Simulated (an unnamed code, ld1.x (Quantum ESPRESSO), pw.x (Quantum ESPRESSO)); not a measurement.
# Equation-of-state test of one ultrasoft potential (Fe (Z = 26))

```json
{
 "Element": "Fe",
 "Generator": "ld1.x (Quantum ESPRESSO) 7.5",
 "Type": "ultrasoft",
 "Functional": "PBE",
 "Relativity": "scalar-relativistic",
 "Frozen core": "[Ar]",
 "Valence charge": "8",
 "Reference configuration": "3d6 4s2 4p0",
 "Partial waves": "4s (bound): rcut 2.50, rcutus 2.95 bohr; 4s channel at 0.8 Ry: rcut 2.50, rcutus 2.95 bohr; 4p (bound, empty): rcut 2.20, rcutus 2.80 bohr; 4p channel at 4.25 Ry: rcut 2.20, rcutus 2.80 bohr; 3d (bound): rcut 1.45, rcutus 1.50 bohr; 3d channel at -0.15 Ry: rcut 1.45, rcutus 1.50 bohr",
 "Local potential": "all-electron potential smoothed inside 1.85 bohr (lloc = -1)",
 "Core correction": "Bessel-smoothed model core inside 1.55 bohr",
 "Augmentation charge": "PSQ, radius 1.30 bohr"
}
```

Crystal test: sc Fe in pw.x 7.5, no spin, 14³ k-points, Fermi–Dirac smearing 0.01 Ry, cutoffs 100/800 Ry. The reference is all-electron LAPW (unnamed code) with the same functional, mesh and smearing; V0 and B0 come from Birch–Murnaghan fits to the pressures at five volumes. Errors are pseudo minus all-electron; Δ is the rms difference of the E(V) curves that follow from these fits, minima aligned, over ±6 % about the mean V0. Mesh and smearing are coarse, so the numbers serve the comparison and aren't converged zero-temperature values; the lattice is a test structure that the element need not adopt. Spin polarisation and strong correlation are left out, which matters for this element.

| V (Å³/atom) | P all-electron (GPa) | P pseudo (GPa) |
| --- | --- | --- |
| 11.100 | 12.55 | 17.52 |
| 11.392 | 6.22 | 10.43 |
| 11.684 | 0.70 | 4.26 |
| 11.976 | -4.10 | -1.09 |
| 12.268 | -8.28 | -5.73 |

All-electron: a0 = 2.272 Å (V0 = 11.72 Å³/atom), B0 = 202.5 GPa.

Pseudopotential: mean pressure error (GPa): +3.66; a0 (Å): 2.284; a0 error (%): +0.53; B0 error (%): +3.5; Δ (meV/atom): 8.7. The largest radius (2.95 bohr) exceeds half the bond length (2.14 bohr), so the spheres overlap, which is one possible source of error among others. This is a poor potential for the solid.

Q: At the middle volume, how do free energy and pressure move when the wave cutoff is lowered (ecutrho held at 800 Ry)?

A:

```
cutoff (Ry)  shift of F (meV/atom)  shift of P (GPa)
         45                  +86.4             -6.75
         60                  +43.8             -1.47
         80                   +2.0             -0.08
```

Input at the middle volume:

```
&control
  calculation='scf', prefix='x', pseudo_dir='./', outdir='./tmp', tstress=.true., disk_io='low'
/
&system
  ibrav=0, nat=1, ntyp=1, ecutwfc=100, ecutrho=800, nbnd=11,
  occupations='smearing', smearing='fd', degauss=0.01
/
&electrons
  conv_thr=1e-09, mixing_beta=0.4, electron_maxstep=70
/
ATOMIC_SPECIES
Fe 1.0 Fe.UPF
CELL_PARAMETERS angstrom
  2.26915336 0.00000000 0.00000000
  0.00000000 2.26915336 0.00000000
  0.00000000 0.00000000 2.26915336
ATOMIC_POSITIONS crystal
Fe 0.0000 0.0000 0.0000
K_POINTS automatic
14 14 14 0 0 0
```

```bash
pw.x < Fe.scf.in > Fe.scf.out
```

Lines of the output:

```
Message from routine setup:
     using ibrav=0 with symmetry is DISCOURAGED, use correct ibrav instead
     lattice parameter (alat)  =       4.2881  a.u.
     unit-cell volume          =      78.8475 (a.u.)^3
     number of electrons       =         8.00
     number of Kohn-Sham states=           11
     kinetic-energy cutoff     =     100.0000  Ry
     charge density cutoff     =     800.0000  Ry
     scf convergence threshold =      1.0E-09
     Exchange-correlation= PBE
     number of k points=   120  Fermi-Dirac smearing, width (Ry)=  0.0100
     iteration #  1     ecut=   100.00 Ry     beta= 0.40
     total energy              =     -51.71339827 Ry
     estimated scf accuracy    <       0.00655526 Ry
     iteration #  2     ecut=   100.00 Ry     beta= 0.40
     total energy              =     -51.71396968 Ry
     estimated scf accuracy    <       0.00191527 Ry
     iteration #  3     ecut=   100.00 Ry     beta= 0.40
     total energy              =     -51.71409261 Ry
     estimated scf accuracy    <       0.00054606 Ry
     iteration #  4     ecut=   100.00 Ry     beta= 0.40
     total energy              =     -51.71413029 Ry
     estimated scf accuracy    <       0.00001000 Ry
     iteration #  5     ecut=   100.00 Ry     beta= 0.40
     total energy              =     -51.71413223 Ry
     estimated scf accuracy    <       0.00000152 Ry
     iteration #  6     ecut=   100.00 Ry     beta= 0.40
     total energy              =     -51.71413249 Ry
     estimated scf accuracy    <       0.00000002 Ry
     iteration #  7     ecut=   100.00 Ry     beta= 0.40
     total energy              =     -51.71413250 Ry
     estimated scf accuracy    <          4.6E-09 Ry
     iteration #  8     ecut=   100.00 Ry     beta= 0.40
     the Fermi energy is    13.0086 ev
!    total energy              =     -51.71413250 Ry
     estimated scf accuracy    <          1.7E-11 Ry
     smearing contrib. (-TS)   =      -0.01054095 Ry
     The total energy is F=E-TS. E is the sum of the following terms:
     one-electron contribution =       1.64544531 Ry
     hartree contribution      =       9.14204104 Ry
     xc contribution           =     -20.14412844 Ry
     ewald contribution        =     -42.34694947 Ry
     convergence has been achieved in   8 iterations
          total   stress  (Ry/bohr**3)                   (kbar)     P=       42.65
```

The run at the middle volume (120 k-points, 8 iterations) took about 24 s on one core of a shared host (Neoverse-V1, 32 threads, 247 GiB, load 26).
